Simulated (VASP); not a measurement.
# BN: relaxed cell and band gap, by functional

BN, F-43m (no. 216), 2 atoms in the cell.

| Functional | Volume (Å³/atom) | Change from the starting volume (fraction) | Gap, path and mesh (eV) | Time (s) |
|---|---|---|---|---|
| PBE0 | 5.82 | -0.023 | 6.56 | 599 |
| HF with LDA correlation | 5.62 | -0.057 | 14.06 | 888 |
| RSHXLDA | 5.75 | -0.035 | 11.59 | 693 |

## Input of the first row

INCAR.step1:
```
ALGO = Normal ; EDIFF = 1E-5
ENCUT = 550 ; GGA = PE
GGA_COMPAT = F ; ISIF = 2
ISMEAR = 0 ; KPAR = 4
LASPH = T ; LCHARG = F
LREAL = F ; LWAVE = T
NELM = 150 ; PREC = Accurate
SIGMA = 0.02
```

INCAR.step2:
```
AEXX = 0.25 ; ALGO = Normal
EDIFF = 1E-7 ; EDIFFG = -0.005
ENCUT = 550 ; GGA = PE
GGA_COMPAT = F ; IBRION = 2
ISIF = 3 ; ISMEAR = 0
ISTART = 1 ; KPAR = 4
LASPH = T ; LCHARG = F
LHFCALC = T ; LREAL = F
LWAVE = F ; NELM = 150
NSW = 60 ; PREC = Accurate
PRECFOCK = Normal ; SIGMA = 0.02
```

INCAR.step3, as INCAR.step2 but for:
```
- ISTART = 1
- NSW = 60
+ NSW = 40
```

INCAR.step4, as INCAR.step3 but for:
```
- EDIFFG = -0.005
- IBRION = 2
- ISIF = 3
- NSW = 40
+ HFRCUT = -1
+ ISIF = 2
+ NBANDS = 11
```

KPOINTS:
```
k-points
0
Gamma
  8 8 8
```

KPOINTS_OPT:
```
path GXWKGLUWLK,UX
3
line-mode
reciprocal
 0.0000000000  0.0000000000  0.0000000000  G
 0.5000000000  0.0000000000  0.5000000000  X

 0.5000000000  0.0000000000  0.5000000000  X
 0.5000000000  0.2500000000  0.7500000000  W

 0.5000000000  0.2500000000  0.7500000000  W
 0.3750000000  0.3750000000  0.7500000000  K

 0.3750000000  0.3750000000  0.7500000000  K
 0.0000000000  0.0000000000  0.0000000000  G

 0.0000000000  0.0000000000  0.0000000000  G
 0.5000000000  0.5000000000  0.5000000000  L

 0.5000000000  0.5000000000  0.5000000000  L
 0.6250000000  0.2500000000  0.6250000000  U

 0.6250000000  0.2500000000  0.6250000000  U
 0.5000000000  0.2500000000  0.7500000000  W

 0.5000000000  0.2500000000  0.7500000000  W
 0.5000000000  0.5000000000  0.5000000000  L

 0.5000000000  0.5000000000  0.5000000000  L
 0.3750000000  0.3750000000  0.7500000000  K

 0.6250000000  0.2500000000  0.6250000000  U
 0.5000000000  0.0000000000  0.5000000000  X
```

POSCAR.step1:
```
BN
1.0
    0.0000000000      1.8130010000      1.8130010000
    1.8130010000      0.0000000000      1.8130010000
    1.8130010000      1.8130010000      0.0000000000
N B
1 1
Direct
    0.2500000000      0.2500000000      0.2500000000
    0.0000000000      0.0000000000      0.0000000000
```

Commands (each step's output is kept before the next begins):
```
cat potpaw_PBE.64/N/POTCAR potpaw_PBE.64/B/POTCAR > POTCAR
cp INCAR.step1 INCAR
cp POSCAR.step1 POSCAR
mpirun -np 4 vasp_std > vasp.out
cp INCAR.step2 INCAR
mpirun -np 4 vasp_std > vasp.out
cp CONTCAR POSCAR
rm WAVECAR CHG
cp INCAR.step3 INCAR
mpirun -np 4 vasp_std > vasp.out
cp CONTCAR POSCAR
rm WAVECAR CHG
cp INCAR.step4 INCAR
mpirun -np 4 vasp_std > vasp.out
```

Changes of the last row against the first:
```
(steps 2 and 3 and 4)
- GGA = PE
- AEXX = 0.25
+ GGA = CA
+ LRHFCALC = True
+ HFSCREEN = 0.75
+ ALDAC = 1.0
- cat potpaw_PBE.64/N/POTCAR potpaw_PBE.64/B/POTCAR > POTCAR
+ cat potpaw_LDA.64/N/POTCAR potpaw_LDA.64/B/POTCAR > POTCAR
```

VASP 6.6.1 took 599 s on 4 cores (Intel Xeon 6975P-C (Granite Rapids)), a shared host.
